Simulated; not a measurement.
**Polymorphs of Mo₅Ru**

These are results of an electronic-structure code, DFT PBE, scalar-relativistic, plane waves, PAW, not measurements. Settings: cutoff 420 eV, Γ-centred meshes spaced at most about 0.3 Å⁻¹, and about 0.25 Å⁻¹ or finer for metals (2π included), Gaussian smearing. No spin polarisation.

Energies over the elements count from the elements' standard structures at the same level, with no fitted energy shifts.

These are static total energies at zero pressure. The comparison covers the computed candidates alone. The k mesh leaves some 4 meV/atom of noise in the energy of each metallic cell.

Invented guesses were relaxed alike, and ends that match in structure were merged. ΔE counts from the first row. Coordination counts all near atoms (those within 1.25 times the shortest distance at each site; a plus sign parts nearer from farther groups; a slash parts the counts of unlike sites). The ends were matched against large subsets of the Crystallography Open Database and the Materials Project, so a missing match doesn't prove that a structure is unreported.

```
#                    reached from  type and space group  atoms  Å³/atom      coordination  ΔE (meV/atom)  gap on mesh (eV)  in databases
1  Mo and Ru ordered on fcc sites      P4/mmm (No. 123)      6     15.7  Mo 12/4+8, Ru 12              0              0.00      no match
2  Mo and Ru ordered on hcp sites       P-6m2 (No. 187)      6     15.7      Mo 12, Ru 12             72              0.00      no match
3  Mo and Ru ordered on fcc sites       P-3m1 (No. 164)      6     15.7      Mo 12, Ru 12             78              0.00      no match
```

The lowest: Space group P4/mmm (No. 123), tetragonal, a = 2.694 Å, c = 13.008 Å. Around Mo on a site of symmetry 4mm lie 4 Mo at 2.69 Å, 4 Ru at 2.72 Å and 4 Mo at 2.97 Å; Mo on a second site of symmetry 4mm is surrounded by 4 Mo at 2.69 Å and 8 Mo at 2.97–2.98 Å; Mo on a site of symmetry 4/mmm has 4 Mo at 2.69 Å and 8 Mo at 2.98 Å; Ru is surrounded by 4 Ru at 2.69 Å and 8 Mo at 2.72 Å. Its energy over the elements is +0.24 eV/atom. A positive value: parting into the elements would lower its energy. An observed structure of this formula, if there is one, may be missing.

```cif
data_structure
_symmetry_space_group_name_H-M 'P4/mmm'
_symmetry_Int_Tables_number 123
_cell_length_a 2.6936
_cell_length_b 2.6936
_cell_length_c 13.0080
_cell_angle_alpha 90.000
_cell_angle_beta 90.000
_cell_angle_gamma 90.000
_cell_volume 94.38
loop_
_atom_site_label
_atom_site_type_symbol
_atom_site_symmetry_multiplicity
_atom_site_Wyckoff_symbol
_atom_site_fract_x
_atom_site_fract_y
_atom_site_fract_z
_atom_site_occupancy
Mo1 Mo 2 g 0.00000 0.00000 0.64904 1
Mo2 Mo 2 h 0.50000 0.50000 0.82383 1
Mo3 Mo 1 a 0.00000 0.00000 0.00000 1
Ru1 Ru 1 d 0.50000 0.50000 0.50000 1
```

The second: Space group P-6m2 (No. 187), hexagonal, a = 2.763 Å, c = 14.210 Å. Mo on a site of symmetry 3m is surrounded by 12 Mo at 2.76–2.93 Å; Mo on a site of symmetry -6m2 has 12 Mo at 2.76–2.92 Å; Mo on a second site of symmetry 3m is surrounded by 3 Ru at 2.73 Å and 9 Mo at 2.76–2.93 Å; Ru has 6 Mo at 2.73 Å and 6 Ru at 2.76 Å. Counting all near atoms, the first has Mo 12/4+8, Ru 12 and the second has Mo 12, Ru 12. Cells relaxed within their symmetry can be saddle points.

```
Mo Ru
1.0
     2.76343    0.00000    0.00000
    -1.38172    2.39320    0.00000
     0.00000    0.00000   14.21033
Mo Ru
5 1
Direct
  0.00000 0.00000 0.82812
  0.00000 0.00000 0.17188
  0.33333 0.66667 0.00000
  0.33333 0.66667 0.34447
  0.33333 0.66667 0.65553
  0.00000 0.00000 0.50000
```

Some structure types and database cells were kept out of the candidates from the start, so a known form may be missing.
